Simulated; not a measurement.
Run, Rb2H4Pd

input.yaml

```yaml
crystal:
  lattice:
    - [5.777466, -0.03497, 0.126398]
    - [-0.03497, 5.978707, 0.041526]
    - [0.184271, 0.06054, 8.928301]
  atoms:
    - { symbol: Pd, position: [0.988806, 0.981892, 0.000287] }
    - { symbol: Pd, position: [0.51161, 0.473904, 0.505907] }
    - { symbol: H, position: [0.211852, 0.212619, 0.017057] }
    - { symbol: H, position: [0.307262, 0.724483, 0.514468] }
    - { symbol: H, position: [0.78422, 0.827463, 0.00043] }
    - { symbol: H, position: [0.690358, 0.296624, 0.49813] }
    - { symbol: H, position: [0.978851, 0.999352, 0.239378] }
    - { symbol: H, position: [0.514899, 0.504022, 0.690671] }
    - { symbol: H, position: [0.492714, 0.51207, 0.313187] }
    - { symbol: H, position: [0.019307, 0.980424, 0.837935] }
    - { symbol: Rb, position: [0.024347, 0.466447, 0.235484] }
    - { symbol: Rb, position: [0.990318, 0.471654, 0.738885] }
    - { symbol: Rb, position: [0.485439, 0.011217, 0.253719] }
    - { symbol: Rb, position: [0.53596, 0.009769, 0.724257] }
kpoints:
  mp_grid: { grid: [3, 3, 2], shift: [0.0, 0.5, 0.5] }
magnetization:
  spin_polarized: false
scf:
  occupations: { method: fermi_dirac }
  lower_state_search: "off"
  max_iter: 200
hamiltonian:
  pseudopotentials: { kind: paw }
  xc: pbe
basis:
  ecutwfc: 420
  fft_grid_basis: typed
output:
  forces: true
  stress: true
  eigenvalues: true
  populations: true
  elf: true
  write_potential: true
  volumetric_format: npy
  dos:
    e_range: [-12, 8]
    de: 0.05
    projected: { site_lists: { H: [H], Pd: [Pd], Rb: [Rb] } }
    method: { smearing: { sigma: 0.1, scheme: gaussian } }
checkpoint:
  read: saved_state
```

The run starts from an earlier solution of this cell. 

Output (shortened):

```
Free energy (F): -27144.2913 eV
Harris-Foulkes:  -27144.2913 eV  (|F-HF|=5.62e-8)
Internal energy: -27144.2913 eV  (E = F + TS)
E sigma→0 (E₀):  -27144.2913 eV
Entropy (-TS):    0.0000 eV (-0.000 meV/atom)
Fermi energy:    3.7484 eV
--- Per-component energies (eV) ---
  E_band       = -1224.1080
  E_kinetic    = 1907.1714
  E_local      = -10292.8583  (includes V_loc(G=0)·N_el)
  E_nonlocal   = 1133.6595
  E_hartree    = 3952.1427
  E_xc         = -933.2060
  E_vxc        = -1065.5098  (∫ρ·V_xc dr)
  E_paw        = -17975.2088  (= ΣΔE_a)
  E_vpaw       = -810.8399  (= ΣTr[D̂ρ^β])
  E_aug_tail   = -0.0089  (compensation charges beyond the density's cutoff)
  E_ewald      = -4935.9828
  E_smearing   =  0.0000  (= −TS)
--- Forces (eV/Å), atoms counted from 1 ---
  atom   1  Pd     2.1510     2.5687     4.3242
  atom   2  Pd    -2.3597     3.6809    -0.4632
  atom   3  H     -0.4959    -0.9125    -0.5010
  atom   4  H      0.6148    -1.0699    -0.0317
  atom   5  H     -1.4038    -1.4647    -0.3308
  atom   6  H      1.4062    -1.5337    -0.1444
  atom   7  H     -0.0790    -0.2771    -1.4353
  atom   8  H      0.0599    -0.3825    -0.1452
  atom   9  H      0.2565    -0.4856     0.6432
  atom  10  H      0.0262    -0.1739    -2.5454
  atom  11  Rb    -0.2041     0.3844     0.1598
  atom  12  Rb     0.2843     0.1713     0.1702
  atom  13  Rb    -0.0189    -0.1773    -0.0045
  atom  14  Rb    -0.2374    -0.3281     0.3044
--- Stress (GPa, compression-positive) ---
        1.5079       0.1590      -0.2744
        0.1590       0.6143      -0.0974
       -0.2744      -0.0974      -0.2859
  P = ⅓ Tr σ = 0.6121 GPa (6.121 kbar)
```

Total energies depend on the potentials used, so only differences within one code and one set of settings carry meaning.

Origin: a strained cell with displaced atoms, so it need not be a known compound. Caveats: atoms or cell far from equilibrium.

The run behind this (14 atoms in its input) took 3.7 s of wall time on 2 threads (processor not recorded). The program was a development build.
